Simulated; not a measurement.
Level of theory: DFT PBE, scalar-relativistic, plane waves, PAW. Cutoff 420 eV, Γ-centred 6×6×4 mesh (6-atom cell), Gaussian smearing of 0.02 eV, no spin polarisation.

The zero of energy is the elements' standard structures at the same level (H₂ as a molecule); no fitted shifts are applied. The references include crystalline Br.

Question: Find a candidate tetragonal semiconductor made of Br, Ca and H, with a gap near 2.2 eV, a formation energy near −1.01 eV/atom and a density near 2.77 g/cm³, in a cell of 6 atoms. Its symmetry should be P4_2/mmc (No. 131).

Answer: CaHBr, space group P4_2/mmc (No. 131). Around Ca lie 4 Br at 2.87 Å and 4 H at 2.87 Å; around H lie 4 Ca at 2.87 Å, 4 Br at 3.25 Å and 2 H at 3.43 Å; Br has 4 Ca at 2.87 Å, 4 H at 3.25 Å and 2 Br at 3.43 Å.

```
Ca H Br
1.0
     4.60288    0.00000    0.00000
     0.00000    4.60288    0.00000
     0.00000    0.00000    6.85458
Ca H Br
2 2 2
Cartesian
  0.0000 2.3014 0.0000
  2.3014 0.0000 3.4273
  2.3014 2.3014 1.7136
  2.3014 2.3014 5.1409
  0.0000 0.0000 5.1409
  0.0000 0.0000 1.7136
```

| Property | Result |
| --- | --- |
| Volume per atom | 24.20 Å³ |
| Density | 2.77 g/cm³ |
| Energy over the elements | −1.007 eV/atom |
| Gap on the 6×6×4 mesh of the 6-atom cell | 2.16 eV |

It was reached by relaxing an invented guess, and it needn't be the stable form of this composition. The answer needn't be unique; the calculation gave this one.

Kohn–Sham gaps at this level usually fall short of measured ones. The reference form of Br is held partly by dispersion forces, which this level lacks. With hydrogen, zero-point motion can shift formation energies by some tens of meV/atom. Symmetry constrained the relaxation, so the result can be a saddle point.

Wall times with 6 atoms in the input, where recorded: PBE single point, 6.6 s; PBE cell relaxation, 47 s. They ran on one thread of Arm Neoverse N1. Launch command: `dft run input.yaml --threads 1 --pin off --max-ram 2048MiB --backend cpu --events-out ev --progress --plain --runs-dir out`. The times give a sense of scale, and aren't a controlled comparison. The hosts were shared with other jobs. The program was a development build.
